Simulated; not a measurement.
LuSb built on the zincblende prototype, relaxed with r2SCAN in a plane-wave code. The symmetry is F-43m (No. 216, cubic); conventional cell a = 6.804 Å, 39.37 Å³ an atom. Lu has 4 Sb at 2.95 Å; Sb has 4 Lu at 2.95 Å.

The axes x, y and z are those of this cell:
```xyz
2
Lattice="0.0000 3.4020 3.4020 3.4020 0.0000 3.4020 3.4020 3.4020 0.0000" Properties=species:S:1:pos:R:3 pbc="T T T"
Lu    0.0000    0.0000    0.0000
Sb    1.7010    1.7010    1.7010
```

Unstrained: PBE gives a direct gap of 1.550 eV at X. With r2SCAN the gap is 1.852 eV and direct, at X. With HSE06 the gap is 2.214 eV and direct, at X. Meshes: PBE 6×6×6, r2SCAN 6×6×6, HSE06 4×4×4. Strains are changes of length per length. After each strain the atoms were relaxed again with r2SCAN within the symmetry that the strain leaves, so tilts or polar shifts that break it weren't tested; points keep the names that they have in the unstrained zone. All values are calculated for a non-magnetic cell, which may be hypothetical.

Q: Estimate what epitaxial -2.13 % in the xy plane, free normal strain +3.32 % does to the gap.

A: PBE: the gap goes from 1.550 to 1.332 eV (-0.218 eV). r2SCAN: the gap goes from 1.852 to 1.631 eV (-0.221 eV). HSE06: the gap goes from 2.214 to 1.983 eV (-0.231 eV). The r2SCAN energy rises by 2.6 meV an atom.

Q: Estimate what uniaxial -3.67 % along z, other directions held does to the gap.

A: PBE: the gap goes from 1.550 to 1.406 eV (-0.144 eV). r2SCAN: the gap goes from 1.852 to 1.708 eV (-0.144 eV). HSE06: the gap goes from 2.214 to 2.061 eV (-0.153 eV). The r2SCAN energy rises by 7.8 meV an atom.

Q: Apply epitaxial +3.05 % in the plane normal to [111], free normal strain -4.16 %. How far does the gap move, against the unstrained cell?

A: PBE: the gap goes from 1.550 to 1.433 eV (-0.117 eV). r2SCAN: the gap goes from 1.852 to 1.723 eV (-0.129 eV). HSE06: the gap goes from 2.214 to 2.069 eV (-0.145 eV). The r2SCAN energy rises by 10.3 meV an atom.

Spin-orbit coupling is left out, which matters wherever the heavy atoms make up the band edges.

The meshes of the hybrids are coarse, so their gaps aren't converged to the digits shown.

Wall time of the runs with 2 atoms in the input: PBE single point (4 runs), 2.5 to 3.2 s each; r2SCAN single point (4 runs), 5.4 to 8.6 s each; HSE06 single point (4 runs), 31 to 77 s each. They ran on 2 to 4 threads (processor not recorded). The times give a sense of scale, and aren't a controlled comparison. The program was a development build.
